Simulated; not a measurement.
## A trial form of NbAs

The calculation used an electronic-structure code, DFT PBE, scalar-relativistic, plane waves, PAW. Cutoff 420 eV, Gaussian smearing, Γ-centred meshes. Cell and atoms relax first on a coarse mesh, the cell is then made exact in the group found at 0.06 to 0.08 Å, and last on a converged mesh; the steps can't lower the symmetry of their start. No spin polarisation.

The guess for NbAs was proposed by analogy with related compounds (I4_1md, No. 109). Its size is a guess.

```cif
data_structure
_symmetry_space_group_name_H-M 'I4_1md'
_symmetry_Int_Tables_number 109
_cell_length_a 3.4900
_cell_length_b 3.4900
_cell_length_c 11.8200
_cell_angle_alpha 90.000
_cell_angle_beta 90.000
_cell_angle_gamma 90.000
_cell_volume 143.97
loop_
_atom_site_label
_atom_site_type_symbol
_atom_site_symmetry_multiplicity
_atom_site_Wyckoff_symbol
_atom_site_fract_x
_atom_site_fract_y
_atom_site_fract_z
_atom_site_occupancy
Nb1 Nb 4 a 0.00000 0.00000 0.75000 1
As1 As 4 a 0.50000 0.00000 0.91600 1
```

Energies over the elements count from the elements' standard structures at the same level, with no fitted energy shifts.

Problem. Describe the relaxed structure.

Solution. The symmetry stays I4_1md (No. 109). The volume per atom shrinks by 1.5 %, from 18.0 to 17.7 Å³. The shortest distance stays 2.63 Å (Nb–As). The end is written in a standard setting, so origin, axes and order of atoms can differ from the start's. Conventional cell: a = 3.473 Å, c = 11.752 Å. Around Nb lie 6 As at 2.63–2.64 Å; around As lie 6 Nb at 2.63–2.64 Å.

```
Nb As
1.0
    -1.73661    1.73661    5.87608
     1.73661   -1.73661    5.87608
     1.73661    1.73661   -5.87608
Nb As
2 2
Direct
  0.49890 0.49890 0.00000
  0.24890 0.74890 0.50000
  0.66710 0.16710 0.50000
  0.91710 0.91710 0.00000
```

Problem. Give its energy and gap.

Solution.

* Energy over the elements: −0.69 eV/atom
* Gap on the 14×14×14 mesh of the 4-atom cell: 0 eV (the bands overlap slightly)

Whether it is stable depends on the other phases of the system, which aren't compared here.

The last run used Gaussian smearing of 0.10 eV. The zero gap may come from the functional, which often closes small gaps, or the cell may be a true semimetal. The reference form of As is held partly by dispersion forces, which this level lacks. A later test with randomly moved atoms came back to the same energy, though modes that don't fit the test's cell weren't probed.

Wall times with 4 atoms in the input, where recorded: PBE single point, 14 s; PBE cell relaxation (2 runs), 16 to 62 s each. They ran on one thread of AMD EPYC 9R45 (Zen 5). Launch command: `dft run input.yaml --threads 1 --pin off --max-ram 2560MiB --backend cpu --events-out ev --progress --plain --runs-dir out`. The times give a sense of scale, and aren't a controlled comparison. The hosts were shared, so the times are rough. The program was a development build.
